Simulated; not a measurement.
Theory: DFT PBE, scalar-relativistic, plane waves, PAW. All cells share a 420 eV cutoff and Γ-centred k meshes spaced about 0.3 Å⁻¹ or finer (0.25 for metals, 2π included). No spin polarisation.

All energies are static (0 K, no zero-point motion).

Compare these two cells of Zr2GeCl4, each relaxed at this level.

A.

```yaml
crystal:
  lattice:
    - [7.84989, 0.00000, 0.00000]
    - [0.00000, 3.32991, 0.00000]
    - [-3.74742, 0.00000, 7.47879]
  atoms:
    - { symbol: Zr, position: [0.61126, 0.50000, 0.08250] }
    - { symbol: Zr, position: [0.63290, 0.00000, 0.46863] }
    - { symbol: Ge, position: [0.65162, 0.00000, 0.83092] }
    - { symbol: Cl, position: [0.37748, 0.50000, 0.45456] }
    - { symbol: Cl, position: [0.89672, 0.50000, 0.65416] }
    - { symbol: Cl, position: [0.37840, 0.00000, 0.10968] }
    - { symbol: Cl, position: [0.85499, 0.00000, 0.30014] }
```

B.

```yaml
crystal:
  lattice:
    - [3.33336, 0.00000, 0.00000]
    - [-1.66668, 2.88678, 0.00000]
    - [0.00000, 0.00000, 19.63584]
  atoms:
    - { symbol: Zr, position: [0.00000, 0.00000, 0.31374] }
    - { symbol: Zr, position: [0.66667, 0.33333, 0.69935] }
    - { symbol: Ge, position: [0.00000, 0.00000, 0.00473] }
    - { symbol: Cl, position: [0.00000, 0.00000, 0.61038] }
    - { symbol: Cl, position: [0.66667, 0.33333, 0.40270] }
    - { symbol: Cl, position: [0.66667, 0.33333, 0.22496] }
    - { symbol: Cl, position: [0.00000, 0.00000, 0.78814] }
```

Question: Which is lower in energy, and by how much?

Answer: B is lower, by 31 meV/atom. A has space group Pm (No. 6), 27.9 Å³/atom and no gap on its mesh; B has space group P3m1 (No. 156), 27.0 Å³/atom and no gap. The shortest distance is 2.56 Å (Zr–Cl) in A and 2.60 Å (Zr–Cl) in B. In A, around Zr on its first site lie 4 Cl at 2.56–2.57 Å and 2 Ge at 2.81 Å; Ge has 3 Zr at 2.81–2.97 Å; Cl on its first site is surrounded by 2 Zr at 2.57 Å; 4 more sites not described. In B, Zr on its first site has 6 Cl at 2.60 Å; around Ge lie 6 Ge at 3.33 Å; around Cl on its first site lie 3 Zr at 2.60 Å; 4 more sites not described. Both come from trial cells of a structure search.

Weakly bound directions are ill-defined at this level, which has no dispersion term (Pm, P3m1), and this can change margins and order among such cells. Trial moments fell under 0.15 μB along the way in Pm and P3m1; another start might hold them. With atoms moved at random, B came back. A had no clear such test and can be a saddle point.

Wall time of the runs, where recorded: PBE single point (2 runs, 7 atoms), 18 to 79 s each on one thread; PBE phonon run, 6.3 min on 3 threads; PBE cell relaxation (2 runs, 7 atoms), 5.3 to 18 min each on one thread. They ran on Arm Neoverse V1. Launch command of the longest: `dft run input.yaml --threads 1 --pin off --max-ram 2560MiB --backend cpu --events-out ev --progress --plain --runs-dir out`. This isn't a like-for-like benchmark. The hosts were shared, and the program was a development build.
